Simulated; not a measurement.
Input

```yaml
crystal:
  lattice:
    - [0.0, 2.8998653517, 2.8998653517]
    - [2.8998653517, 0.0, 2.8998653517]
    - [2.8998653517, 2.8998653517, 0.0]
  atoms:
    - { symbol: Ta, position: [0.125, 0.125, 0.125] }
    - { symbol: Ta, position: [0.875, 0.875, 0.875] }
hamiltonian:
  xc: rpbe
  pseudopotentials:
    kind: paw
    paw:
      Ta: "pseudopotentials/Ta.paw"
basis:
  ecutwfc: 420
  fft_grid_basis: typed
kpoints:
  mp_grid: { grid: [9, 9, 9], shift: [0, 0, 0] }
magnetization:
  spin_polarized: false
scf:
  occupations: { method: fermi_dirac, width: 0.1 }
relax:
  max_steps: 60
  f_tol: 0.01
  cell: {}
```

Output

```
Engine: dft, aarch64-unknown-linux-gnu
Pseudopotentials: kind: paw
Pseudopotential: Ta, paw, valence charge 13, recommended cutoff 420 eV (normal) 
Functional definition: RPBE
  parameter kappa = 0.804
  parameter beta = 0.06672455060314922
  exchange = rpbe_x(kappa = kappa, mu = beta*pi^2/3)
  correlation = pbe_c(beta = beta)
Crystal: 2 atoms, lattice volume = 48.771 Å³
Basis set: ecut = 420 eV, 941 PW (Γ), exchange–correlation on 60×60×60 points (8 copies of the dense FFT grid, shifted against one another)
Bands: 17, of which v1, the nominal top of the filled ones, is band 13 counted from 1 (12 counted from 0)
Symmetry: 48 space group operations
Space group: Fd-3m (ITA 227), of the structure as read, at distance tolerance 3.7e-5 Å
k-points: 35 of 729
Non-local potential: Ta, projectors of the file, l = 0: 3, l = 1: 2, l = 2: 2, l = 3: 1
PAW form: soft (Blöchl's): semilocal exchange-correlation on the pseudo side does not see the compensation charge
PAW frozen core: Ta, regenerated for the run's functional, and the local potential with it (the file was generated under x = pbe(κ = 0.804, μ = 0.2195149727645171), c = pbe(β = 0.06672455060314922))
PAW one-centre angular grid: Ta, 590 points (default); XC on 64 Gauss nodes
Initial density: superposition of atomic densities (neutral atoms: chi_scale 0, normalization atom), corrected by the library's trained network
Initial wavefunctions: pseudopotential atomic-orbital guess
Functional: x = rpbe, c = pbe(β = 0.06672455060314922)
SCF iter   1: F=—  HF=-19883.546235 eV  |F-HF|=—  |Δ(HF+E_count)|=         —  Δρ=7.21e-3  dr2=2.69e-2  ethr=1.77e-3  ⟨swp⟩=5.0  Hψ=2970  notcnv=0
SCF iter   2: F=—  HF=-19883.543037 eV  |F-HF|=—  |Δ(HF+E_count)|=   3.20e-3  Δρ=4.04e-3  dr2=9.50e-3  ethr=1.03e-4  ⟨swp⟩=1.0  Hψ=875  notcnv=0
SCF iter   3: F=—  HF=-19883.541773 eV  |F-HF|=—  |Δ(HF+E_count)|=   1.26e-3  Δρ=6.13e-4  dr2=2.80e-4  ethr=3.65e-5  ⟨swp⟩=2.0  Hψ=772  notcnv=0
SCF iter   4: F=—  HF=-19883.541848 eV  |F-HF|=—  |Δ(HF+E_count)|=   7.43e-5  Δρ=1.97e-4  dr2=1.56e-5  ethr=1.08e-6  ⟨swp⟩=2.0  Hψ=774  notcnv=0
SCF iter   5: F=—  HF=-19883.541866 eV  |F-HF|=—  |Δ(HF+E_count)|=   1.81e-5  Δρ=3.06e-5  dr2=3.53e-7  ethr=5.99e-8  ⟨swp⟩=2.1  Hψ=765  notcnv=0
SCF iter   6: F=-19883.541866 eV  HF=-19883.541866 eV  |F-HF|=6.43e-9  |Δ(HF+E_count)|=   5.43e-7  Δρ=3.88e-6  dr2=3.72e-9  ethr=3.85e-10  ⟨swp⟩=4.7  Hψ=1940  notcnv=0
SCF 1 converged in 6 iterations: F = -19883.541866 eV  dr2 = 3.72e-9
relax step   1: F+E_penalty+E_count = -19883.54186631 eV  Δ(F+E_penalty+E_count) = +0.000e0 eV  max|allowed force component| = 2.776e-17 eV/Å  Δτ_max = 0.0000 Å  P = +16.012 GPa  Ω = 48.771 Å³  (6 SCF iters, dr2 threshold 1.00e-7 eV, accepted)
...
SCF 6 converged in 4 iterations: F = -19883.968890 eV  dr2 = 2.78e-9
relax step   6: F+E_penalty+E_count = -19883.96888957 eV  Δ(F+E_penalty+E_count) = +6.925e-8 eV  max|allowed force component| = 1.087e-16 eV/Å  Δτ_max = 0.0000 Å  P = +0.000 GPa  Ω = 58.490 Å³  energy of the carried Pulay correction = -1.137e-5 eV  (4 SCF iters, dr2 threshold 1.02e-8 eV, accepted)
iter 1 solved again at ethr=1.09e-8 eV; its pass at ethr=3.10e-3 eV (dr2=2.83e-6 eV) is discarded
SCF iter   1: F=—  HF=-19883.968614 eV  |F-HF|=—  |Δ(HF+E_count)|=         —  Δρ=1.66e-4  dr2=3.66e-7  ethr=1.09e-8  ⟨swp⟩=3.4  Hψ=4692  notcnv=0
SCF iter   2: F=—  HF=-19883.968828 eV  |F-HF|=—  |Δ(HF+E_count)|=   2.13e-4  Δρ=8.42e-5  dr2=8.55e-8  ethr=1.41e-9  ⟨swp⟩=2.0  Hψ=731  notcnv=0
SCF iter   3: F=—  HF=-19883.968901 eV  |F-HF|=—  |Δ(HF+E_count)|=   7.29e-5  Δρ=4.64e-6  dr2=8.77e-10  ethr=3.29e-10  ⟨swp⟩=2.0  Hψ=697  notcnv=0
SCF iter   4: F=—  HF=-19883.968901 eV  |F-HF|=—  |Δ(HF+E_count)|=   2.14e-7  Δρ=4.76e-7  dr2=2.13e-10  ethr=3.37e-12  ⟨swp⟩=2.1  Hψ=718  notcnv=0
SCF iter   5: F=—  HF=-19883.968901 eV  |F-HF|=—  |Δ(HF+E_count)|=  1.93e-10  Δρ=1.45e-7  dr2=2.78e-11  ethr=1.00e-12  ⟨swp⟩=2.1  Hψ=748  notcnv=0
SCF iter   6: F=-19883.968901 eV  HF=-19883.968901 eV  |F-HF|=1.09e-11  |Δ(HF+E_count)|=  1.82e-11  Δρ=3.47e-8  dr2=1.82e-12  ethr=1.00e-12  ⟨swp⟩=5.1  Hψ=2316  notcnv=0
SCF 7 converged in 6 iterations: F = -19883.968901 eV  dr2 = 1.82e-12
relax step   7: F+E_penalty+E_count = -19883.96890076 eV  Δ(F+E_penalty+E_count) = -1.119e-5 eV  max|allowed force component| = 7.401e-17 eV/Å  Δτ_max = 0.0000 Å  P = +0.001 GPa  Ω = 58.490 Å³  stress off target by 7.46e-4 GPa  SCF on the basis re-selected at this cell (its energy is not comparable with the rows above)  (6 SCF iters)
basis re-selected at this cell: Δ(F+E_penalty+E_count) = -1.119e-5 eV, ΔP = +0.000 GPa vs the last step (what re-selecting the basis moved, of the pressure what is left beyond the Pulay correction that the steps carried, after the strain that the cell walked since its last selection, with what the two solves' SCF thresholds leave and, on support functions, any second-order correction that the steps lacked; it is no measure of the basis error at this ecutwfc). This SCF's stress stands 7.46e-4 GPa from its target on what of the cell is left free (relax.cell.stress_tol is 5.00e-2 GPa) and its largest allowed force component is 7.40e-17 eV/Å (relax.f_tol is 1.00e-2 eV/Å): within both
SCF converged after 6 iterations
Free energy (F): -19883.968901 eV
Harris-Foulkes:  -19883.968901 eV  (|F-HF|=1.09e-11)
Internal energy: -19883.834861 eV  (E = F + TS)
E sigma→0 (E₀):  -19883.901881 eV
Entropy (-TS):   -0.134039 eV (-67.020 meV/atom)
Fermi energy:    10.062409 eV
--- Per-component energies (eV) ---
  E_band       = -425.840301
  E_kinetic    = 725.233285
  E_local      = -1968.965793  (includes V_loc(G=0)·N_el)
  E_nonlocal   = 32.142623
  E_hartree    = 704.302504
  E_xc         = -431.859195
  E_vxc        = -400.227089  (∫ρ·V_xc dr)
  E_paw        = -16817.207358  (= ΣΔE_a)
  E_vpaw       = -222.628668  (= ΣTr[D̂ρ^β])
  E_aug_tail   = 0.000273  (compensation charges beyond the density's cutoff)
  E_ewald      = -2127.425548
  E_core_change = -0.055653  (= ΣΔE_core)
  E_smearing   = -0.134039  (= −TS)
  E_closure    = -0.000000  (closes the sum)
  Σ components = -19883.968901   (vs F -19883.968901, Δ=0.00e0)
--- Forces (eV/Å), atoms counted from 1 ---
  atom   1  Ta    -0.00000000    -0.00000000    -0.00000000
  atom   2  Ta    -0.00000000     0.00000000     0.00000000
  max |Σ_I F_I| component: 4.39e-17 eV/Å
--- Stress (GPa, compression-positive) ---
        0.000746      -0.000000       0.000000
       -0.000000       0.000746       0.000000
        0.000000       0.000000       0.000746
  P = ⅓ Tr σ = 0.0007 GPa (0.007 kbar)
--- Relaxed structure (5 steps of the walk, 5 accepted, 2 SCFs on fresh bases) ---
  F+E_penalty+E_count = -19883.96890076 eV   max|allowed force component| = 7.401e-17 eV/Å   (the final SCF, on the basis selected at the relaxed cell)
  cell:  # Å, volume = 58.4904 Å³
    - [1.2687476361910016e-32, 3.0809512904542697, 3.0809512904542697]
    - [3.0809512904542706, 5.350140634540368e-33, 3.0809512904542697]
    - [3.0809512904542706, 3.0809512904542697, 3.668667863684824e-33]
  atoms:
    - { symbol: Ta, position: [0.12499999999999997, 0.125, 0.125] }
    - { symbol: Ta, position: [0.8749999999999999, 0.8749999999999999, 0.8749999999999999] }
```

Cost: the RPBE relaxation behind this (2 atoms in its input) needed 4.7 s of wall time on 2 threads of Arm Neoverse V2. The host was shared with other jobs. The program was a development build.
